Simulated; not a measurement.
Level of theory: DFT PBE, scalar-relativistic, plane waves, PAW. All cells share a 420 eV cutoff and Γ-centred k meshes spaced at most about 0.3 Å⁻¹ (about 0.25 or finer for metals, 2π included). No spin polarisation.

Temperature and zero-point effects are left out.

Two forms of Zn₃BiO were relaxed alike.

A.

Space group Pm-3m (No. 221). a = 4.424 Å, b = 4.424 Å, c = 4.424 Å, α = 90.00°, β = 90.00°, γ = 90.00°
```csv
atom,site,symmetry,x,y,z
Zn,3c,4/mm.m,0.0000,0.5000,0.5000
Bi,1a,m-3m,0.0000,0.0000,0.0000
O,1b,m-3m,0.5000,0.5000,0.5000
```

B.

Space group P-62m (No. 189). a = 4.976 Å, b = 4.976 Å, c = 4.962 Å, α = 90.00°, β = 90.00°, γ = 120.00°
| atom | site | symmetry | x | y | z |
| --- | --- | --- | --- | --- | --- |
| Zn | 3f | m2m | 0.4117 | 0.0000 | 0.0000 |
| Bi | 1b | -62m | 0.0000 | 0.0000 | 0.5000 |
| O | 1a | -62m | 0.0000 | 0.0000 | 0.0000 |

Task: Which is lower in energy, and by how much?

Result: A is lower, by 73 meV/atom. A has the antiperovskite type, space group Pm-3m (No. 221), 17.3 Å³/atom and no gap on its mesh; B has space group P-62m (No. 189), 21.3 Å³/atom and no gap. Counting Bi or Zn atoms around O (for each partner element, those within 1.25 times its shortest distance or 1.15 times the sum of covalent radii, where it is the nearest in units of that sum or under 1.3), A has O 6 and B has O 5. The denser one is the lower, and pressure would at first widen the difference. Both come from invented guesses.

These runs have no spin–orbit coupling, which can matter for Bi. Cells relaxed within their symmetry can be saddle points.
